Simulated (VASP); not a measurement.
A VASP 6.6.1 single-point calculation on CsCl

INCAR

```
SIGMA = 0.02
GGA = PE
ISIF = 2
NELM = 60
LASPH = .TRUE.
IBRION = -1
LCHARG = .FALSE.
NBANDS = 15
EDIFF = 1E-7
LREAL = .FALSE.
ISMEAR = -1
LWAVE = .FALSE.
NSW = 0
PREC = Accurate
ENCUT = 520
```

KPOINTS

```
KPOINTS created by Atomic Simulation Environment
0
Gamma
9 9 9
0 0 0
```

POSCAR

```
Cs Cl
 1.0000000000000000
     0.0000000000000000    3.5022897780000002    3.5415154234999999
     3.5022897780000002    0.0000000000000000    3.5415154234999999
     3.5022897780000002    3.5022897780000002    0.0000000000000000
 Cs  Cl
   1   1
Cartesian
  0.0000000000000000  0.0000000000000000  0.0000000000000000
  3.5022897779999997  3.5022897779999997  3.5415154234999995
```

The recommended PBE PAW datasets give the neutral cell 16 valence electrons.

Command

```
mpirun -np 1 vasp_std
```

**Question.** Predict the outcome of this run.

**Answer.** It converged. Results: gap between bands v and c on the k mesh 4.88 eV; least direct gap on the k mesh 4.89 eV; pressure 0.3 GPa. Band v is the last that the valence electrons fill when counted band by band, and c is the next.

OSZICAR

```
N       E                     dE             d eps       ncg     rms          rms(c)
DAV:   1     0.945284984138E+02    0.94528E+02   -0.64559E+03  2250   0.892E+02
DAV:   2     0.104303436913E+01   -0.93485E+02   -0.84413E+02  3419   0.157E+02
DAV:   3    -0.699801091100E+01   -0.80410E+01   -0.80020E+01  2873   0.508E+01
DAV:   4    -0.708302353348E+01   -0.85013E-01   -0.84997E-01  2768   0.641E+00
DAV:   5    -0.708413925877E+01   -0.11157E-02   -0.11157E-02  3006   0.747E-01    0.247E+00
DAV:   6    -0.664895454646E+01    0.43518E+00   -0.59525E-01  2761   0.386E+00    0.179E+00
DAV:   7    -0.661652864582E+01    0.32426E-01   -0.17392E-01  2831   0.200E+00    0.116E+00
DAV:   8    -0.663223518583E+01   -0.15707E-01   -0.18896E-02  2362   0.883E-01    0.208E-01
DAV:   9    -0.663407694170E+01   -0.18418E-02   -0.41660E-03  2761   0.325E-01    0.132E-01
DAV:  10    -0.663498935962E+01   -0.91242E-03   -0.75629E-04  2313   0.180E-01    0.280E-02
DAV:  11    -0.663502584881E+01   -0.36489E-04   -0.53771E-05  2810   0.461E-02    0.990E-03
DAV:  12    -0.663503567202E+01   -0.98232E-05   -0.16050E-05  2348   0.268E-02    0.294E-03
DAV:  13    -0.663503581172E+01   -0.13970E-06   -0.20158E-07  3023   0.304E-03    0.187E-03
DAV:  14    -0.663503591373E+01   -0.10201E-06   -0.23614E-07  2354   0.302E-03    0.255E-04
DAV:  15    -0.663503587601E+01    0.37722E-07   -0.76784E-09  1636   0.646E-04
   1 F= -.66350359E+01 E0= -.66350359E+01  d E =-.781857E-11
```

On sound settings PBE gives a gap of 4.87 eV on its mesh and a pressure of 0.3 GPa for the intended cell.

The VASP run behind this (2 atoms in its input) took 2.3 min of wall time on one MPI rank of Intel Xeon Platinum 8488C. The host was shared with other jobs, which can slow a run.
